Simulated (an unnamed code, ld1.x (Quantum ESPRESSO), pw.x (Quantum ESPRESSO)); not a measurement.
# Ag: does the RRKJ potential hold in the solid?

silver (Ag), norm-conserving RRKJ (Kleinman–Bylander form), made with ld1.x (Quantum ESPRESSO) 7.5 (LDA (PW92), scalar-relativistic). Core [Kr], reference 4d10 5s1 5p0. Waves: 5p (bound, empty): rc 3.30 bohr; 4d (bound): rc 1.25 bohr; 5s (bound): rc 2.55 bohr. Local part: the s channel. Core correction: Bessel-smoothed model core inside 0.55 bohr.

Crystal test: fcc Ag in pw.x 7.5, no spin, 14³ k-points, Fermi–Dirac smearing 0.01 Ry, cutoffs 145/580 Ry. The lattice is a test structure that the element need not adopt, and mesh and smearing are coarse.

pw.x input:

```
&control
  calculation='scf', prefix='x', pseudo_dir='./', outdir='./tmp', tstress=.true., disk_io='none'
/
&system
  ibrav=0, nat=1, ntyp=1, ecutwfc=145, ecutrho=580, nbnd=13,
  occupations='smearing', smearing='fd', degauss=0.01
/
&electrons
  conv_thr=1e-09, mixing_beta=0.4, electron_maxstep=70
/
ATOMIC_SPECIES
Ag 1.0 Ag.UPF
CELL_PARAMETERS angstrom
  0.00000000 2.00685150 2.00685150
  2.00685150 0.00000000 2.00685150
  2.00685150 2.00685150 0.00000000
ATOMIC_POSITIONS crystal
Ag 0.0000 0.0000 0.0000
K_POINTS automatic
14 14 14 0 0 0
```

```bash
pw.x < Ag.scf.in > Ag.scf.out
```

Q: How does the run end?

A: It converges; the pressure is 4.01 GPa against -1.23 GPa from all-electron LAPW. The largest radius (3.30 bohr) exceeds half the bond length (2.68 bohr), so the spheres overlap, which is one possible source of error among others. This is a poor potential for the solid. The log shows:

```
     number of electrons       =        11.00
     number of Kohn-Sham states=           13
     kinetic-energy cutoff     =     145.0000  Ry
     charge density cutoff     =     580.0000  Ry
     scf convergence threshold =      1.0E-09
     Exchange-correlation= PW
     number of k points=   104  Fermi-Dirac smearing, width (Ry)=  0.0100
     iteration #  1     ecut=   145.00 Ry     beta= 0.40
     total energy              =    -172.29063313 Ry
     estimated scf accuracy    <       0.07410957 Ry
     iteration #  2     ecut=   145.00 Ry     beta= 0.40
     total energy              =    -172.30518023 Ry
     estimated scf accuracy    <       0.00046513 Ry
     iteration #  3     ecut=   145.00 Ry     beta= 0.40
     total energy              =    -172.30520369 Ry
     estimated scf accuracy    <       0.00012234 Ry
     iteration #  4     ecut=   145.00 Ry     beta= 0.40
     total energy              =    -172.30520538 Ry
     estimated scf accuracy    <       0.00000173 Ry
     iteration #  5     ecut=   145.00 Ry     beta= 0.40
     total energy              =    -172.30520539 Ry
     estimated scf accuracy    <       0.00000006 Ry
     iteration #  6     ecut=   145.00 Ry     beta= 0.40
     total energy              =    -172.30520539 Ry
     estimated scf accuracy    <          1.4E-09 Ry
     iteration #  7     ecut=   145.00 Ry     beta= 0.40
     the Fermi energy is    13.7303 ev
!    total energy              =    -172.30520539 Ry
     estimated scf accuracy    <          8.4E-12 Ry
     smearing contrib. (-TS)   =      -0.00115335 Ry
     The total energy is F=E-TS. E is the sum of the following terms:
     one-electron contribution =       2.02395076 Ry
     hartree contribution      =      12.34452671 Ry
     xc contribution           =    -113.53040926 Ry
     ewald contribution        =     -73.14212026 Ry
     convergence has been achieved in   7 iterations
          total   stress  (Ry/bohr**3)                   (kbar)     P=       40.07
     Message from routine punch:
     Nothing written, as per user request (disk_io='none')
```

One of the runs behind this needed 1.8 s of wall time on one thread of Arm Neoverse V1. The host was shared with other jobs.
